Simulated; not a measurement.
# Structure search: one In4PtSe candidate

Level of theory: DFT PBE, scalar-relativistic, plane waves, PAW. Cutoff 420 eV, Gaussian smearing, Γ-centred meshes. Cell and atoms relax first on a coarse mesh, the cell is then made exact in the group found at 0.06 to 0.08 Å, and last on a converged mesh; the steps can't lower the symmetry of their start. No spin polarisation.

The guess for In4PtSe was proposed by analogy with related compounds (P-3m1, No. 164). Its size is a guess.

```
In Pt Se
1.0
     4.30000    0.00000    0.00000
    -2.15000    3.72391    0.00000
     0.00000    0.00000    8.68000
In Pt Se
4 1 1
Direct
  0.66667 0.33333 0.85000
  0.33333 0.66667 0.15000
  0.33333 0.66667 0.67000
  0.66667 0.33333 0.33000
  0.00000 0.00000 0.00000
  0.00000 0.00000 0.50000
```

Formation energies are uncorrected and refer to the elements' standard structures at the same level.

Problem. Which structure results?

Solution. The symmetry stays P-3m1 (No. 164). The volume per atom grows by 13.3 %, from 23.2 to 26.2 Å³. The shortest distance goes from 2.80 Å (In–Pt) to 2.74 Å (In–Pt). The ratio c/a of the conventional cell changes by a factor of 1.39. Conventional cell: a = 4.013 Å, c = 11.291 Å. In on its first site has 3 Pt at 2.74 Å and 3 In at 3.31 Å; around In on its second site lie 3 Se at 2.95 Å and 3 In at 3.31 Å; Pt has 6 In at 2.74 Å; Se has 6 In at 2.95 Å.

```
In Pt Se
1.0
     4.01294    0.00000    0.00000
    -2.00647    3.47531    0.00000
     0.00000    0.00000   11.29072
In Pt Se
4 1 1
Direct
  0.66667 0.33333 0.87032
  0.33333 0.66667 0.12968
  0.33333 0.66667 0.66138
  0.66667 0.33333 0.33862
  0.00000 0.00000 0.00000
  0.00000 0.00000 0.50000
```

Problem. Give its energy and gap.

Solution. The energy over the elements is −0.27 eV/atom. The gap on the 12×12×4 mesh of the 6-atom cell is 0 eV (a metal).

Whether it is stable depends on the other phases of the system, which aren't compared here.

The last run used Gaussian smearing of 0.10 eV. Spin–orbit coupling, which can matter for Pt, is left out. The reference form of Se is held partly by dispersion forces, which this level lacks. A structure relaxed within its symmetry needn't be a true minimum.

Wall-clock times with 6 atoms in the input, where recorded: PBE single point (2 runs), 29 to 31 s each; PBE cell relaxation (2 runs), 73 s to 2.4 min each. They ran on one thread of Intel Xeon Platinum 8259CL (Skylake/Cascade Lake). Launch command: `dft run input.yaml --threads 1 --pin off --max-ram 2560MiB --backend cpu --events-out ev --progress --plain --runs-dir out`. The times give a sense of scale, and aren't a controlled comparison. The hosts were shared, so the times are rough. The program was a development build.
